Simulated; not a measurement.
# Two states of MnBiO$_{3}$

```xyz
10
Lattice="3.9476 0.0000 0.0000 0.0000 3.9476 0.0000 0.0000 0.0000 7.8953" Properties=species:S:1:pos:R:3 pbc="T T T"
Mn    0.0000    0.0000    0.0000
Mn    0.0000    0.0000    3.9476
O     1.9738    0.0000    0.0000
O     1.9738    0.0000    3.9476
O     0.0000    1.9738    0.0000
O     0.0000    1.9738    3.9476
O     0.0000    0.0000    1.9738
O     0.0000    0.0000    5.9215
Bi    1.9738    1.9738    1.9738
Bi    1.9738    1.9738    5.9215
```

Single point with PBE, with U_eff = 3.2 eV on Mn d (all-electron-ortho-atomic projectors). Cutoff 420 eV, PAW datasets, 6×6×3 Γ-centred k mesh, fermi-dirac filling (width 0.0402 eV).

State A: Mn1 up, Mn2 down (collinear spin). State B: Mn1 up, Mn2 up (collinear spin).

Problem. Compare the two self-consistent states.

Solution. State B is lower by 23.8 meV an atom at zero smearing.

| state | free energy (meV/atom) | largest moment in a small sphere (μB) | net moment (μB/cell) | gap on mesh (eV) | pressure (GPa) | largest force (eV/Å) |
| --- | --- | --- | --- | --- | --- | --- |
| A | 24.0 | 3.40 | 0.00 | metal | -2.5 | 0.00 |
| B | 0.0 | 3.44 | 7.94 | metal | -2.3 | 0.00 |

Origin: a known structure type with other elements, at an estimated volume, so it need not be a known compound. Caveats: another magnetic order, which this cell may not hold, can open a gap.

Time and hardware: of two timed runs behind this (inputs of 10 atoms), the shorter needed 57 s of wall time and the longer 67 s, on 2 threads (processor not recorded). The program was a development build.
